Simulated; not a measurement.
How far is this ErSi2 from the hull?

Theory: DFT PBE, scalar-relativistic, plane waves, PAW, and for the lanthanide a 4f-in-core norm-conserving potential. Settings: cutoff 770 eV, Γ-centred meshes spaced at most about 0.3 Å⁻¹, and about 0.25 Å⁻¹ or finer for metals (2π included), Gaussian smearing. No spin polarisation.

The zero of energy is the elements' standard structures at the same level; no fitted shifts are applied.

These are static total energies at zero pressure.

The competitors are the elements and 3 reference phases of this chemical system (from databases or known types: Er5Si3, Er5Si4, ErSi), relaxed at the same level; other known phases may be missing.

The candidate was reached from: TiB2 type (P6/mmm).

```cif
data_structure
_symmetry_space_group_name_H-M 'P 1'
_symmetry_Int_Tables_number 1
_cell_length_a 4.0902
_cell_length_b 4.0902
_cell_length_c 3.8768
_cell_angle_alpha 90.000
_cell_angle_beta 90.000
_cell_angle_gamma 120.000
_cell_volume 56.17
loop_
_atom_site_label
_atom_site_type_symbol
_atom_site_fract_x
_atom_site_fract_y
_atom_site_fract_z
_atom_site_occupancy
Er1 Er 0.00000 0.00000 0.00000 1
Si1 Si 0.33333 0.66667 0.50000 1
Si2 Si 0.66667 0.33333 0.50000 1
```

Problem. Is it stable, and against what?

Solution. Not stable. Its formation energy is -0.478 eV/atom. The lowest competing mixture at this composition is this:

| phase | space group | source | share of atoms | ΔE_f (eV/atom) |
| --- | --- | --- | --- | --- |
| Si | - | element | 0.3333 | -0.0007 |
| ErSi | Cmcm (No. 63) | COD | 0.6667 | -0.819 |

The lowest database cell of Si (-0.0007) lies slightly below the reference, hence the non-zero entry.

The mixture lies at -0.546 eV/atom, and the candidate lies 68 meV/atom above it (69 meV/atom from unrounded values). The guess has relaxed into a known cell: it matches a Materials Project cell. It is metastable at best. Whether it is a true minimum wasn't tested by phonons. It has the AlB2 type. It holds Si–Si nets (shortest 2.36 Å).

The lanthanide is trivalent by construction, without f bands, f moments or other valences. The reference runs of the other elements, and any phases without the lanthanide, used 420 eV, which shifts energies against them by under 10 meV/atom. The lanthanide's reference is the lowest of its hcp, dhcp and fcc cells.
